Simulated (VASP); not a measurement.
# MnO: magnetic anisotropy

MnO, Cm (no. 8), 2 atoms in the cell. PBE, DFT+U, spin-orbit coupling, magnetic anisotropy; PAW potentials Mn_pv, O (PBE set).

Method: self-consistent; Directions run: 2; U: 6 eV on Mn d; LDAUTYPE: 2.

## Input

INCAR.step1:
```
SYSTEM = MnO
PREC = Accurate
ENCUT = 600
EDIFF = 1E-8
NELM = 200
ALGO = Normal
ISMEAR = 0
SIGMA = 0.02
LREAL = .False.
LASPH = .True.
LMAXMIX = 4
LORBIT = 11
LWAVE = .False.
LCHARG = .True.
GGA = PE
GGA_COMPAT = .False.
ISYM = 2
LDAU = .True.
LDAUTYPE = 2
LDAUL = 2 -1
LDAUU = 6 0
LDAUJ = 0 0
LDAUPRINT = 1
ISPIN = 2
MAGMOM = 5 0
NBANDS = 18
```

INCAR.step2, as INCAR.step1 but for:
```
- ALGO = Normal
- LCHARG = .True.
- ISYM = 2
- ISPIN = 2
- MAGMOM = 5 0
- NBANDS = 18
+ ALGO = All
+ LCHARG = .False.
+ ISYM = -1
+ LSORBIT = .True.
+ LORBMOM = .True.
+ MAGMOM = 0 0 5 0 0 0
+ SAXIS = -0.7062 0 1
+ ICHARG = 1
+ NBANDS = 35
```

INCAR.step3, as INCAR.step2 but for:
```
- SAXIS = -0.7062 0 1
+ SAXIS = 1 0 0
```

KPOINTS:
```
Automatic mesh
0
Gamma
  11 11 11
  0 0 0
```

POSCAR:
```
MnO
1.0
    2.9712935166     -1.7169813801      0.0000000000
    2.9712935166      1.7169813801      0.0000000000
   -1.9846287531      0.0000000000      2.8103092467
Mn O
1 1
Direct
    0.5001990000      0.5001990000      0.5006650000
    0.7498025000      0.7498025000      0.2493360000
```

Commands (each step's output is kept before the next begins):
```
cat potpaw_PBE.64/Mn_pv/POTCAR potpaw_PBE.64/O/POTCAR > POTCAR
cp INCAR.step1 INCAR
mpirun -np 4 vasp_std > vasp.out
cp INCAR.step2 INCAR
mpirun -np 4 vasp_ncl > vasp.out
cp INCAR.step3 INCAR
mpirun -np 4 vasp_ncl > vasp.out
```

## Result

- Largest energy difference between the axes (meV per magnetic atom): 0.00
- Spin moment (muB per cell): 5.00

Energy by direction of the moments:

| Axis (Cartesian) | Energy (meV per magnetic atom) | Orbital moments (muB) |
|---|---|---|
| -0.71 0.00 1.00 | 0.000 | -0.001 0.000 |
| 1.00 0.00 0.00 | -0.000 | -0.001 0.000 |

DFT+U with 6 eV on Mn d.

Limits: this is another structure than the stable one of the compound; the dipole interaction of the moments (shape anisotropy) isn't included; these are results with U (6 eV on Mn d).

VASP 6.6.1 took 2389 s on 4 cores (Intel Xeon Platinum 8259CL @ 2.50GHz (Skylake/Cascade Lake)), a shared host.
